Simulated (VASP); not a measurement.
Ni: single point with LDA

The system is Ni.

```
Ni
1.0
    -1.41263    1.41263    1.41263
     1.41263   -1.41263    1.41263
     1.41263    1.41263   -1.41263
Ni
1
Direct
  0.00000 0.00000 0.00000
```

This isn't the form of Ni at room conditions, which is fcc.

| Item | Value |
| --- | --- |
| Program | VASP 6.6.1 |
| Task | single point |
| Functional | LDA |
| Potentials or basis | VASP PAW LDA potentials, release 64 (Ni) |
| Cutoff | 520 eV |
| k mesh | 18 × 18 × 18 |
| Occupations | fermi-dirac, width 0.1 eV |
| Spin | no spin polarisation |
| Dipole correction | no |
| Further INCAR settings | ALGO = Normal; EDIFF = 1e-07; NBANDS = 11 |

```yaml
Pressure: -21.4 GPa
Band_gap_on_the_k_mesh: none (metal or under the smearing width)
```

Levels at points of the mesh, in eV from the Fermi level:
```tsv
k point	band 1	band 2	band 3	band 4	band 5	band 6	band 7	band 8	band 9	band 10
(0.00, 0.00, 0.00)	-8.56	-1.83	-1.83	-1.83	-0.53	-0.53	26.19	26.19	26.19	30.86
(0.50, 0.00, 0.00)	-4.17	-2.73	-0.59	-0.38	0.35	0.42	6.45	18.86	19.49	23.45
(0.50, 0.50, 0.50)	-3.73	-3.73	0.14	0.14	0.14	9.60	9.60	9.60	15.58	15.58
```

It took 8.3 s on 1 thread of Intel(R) Xeon(R) 6975P-C (Granite Rapids), with other jobs on the host, peak memory 0.13 GiB.

Caveat: so large a pressure means that the cell lies far from this level's equilibrium, or that cutoff or potentials fall short; the run has no spin polarisation. Spin polarisation is off, so any magnetic state and its effect on volume and gap are missing.
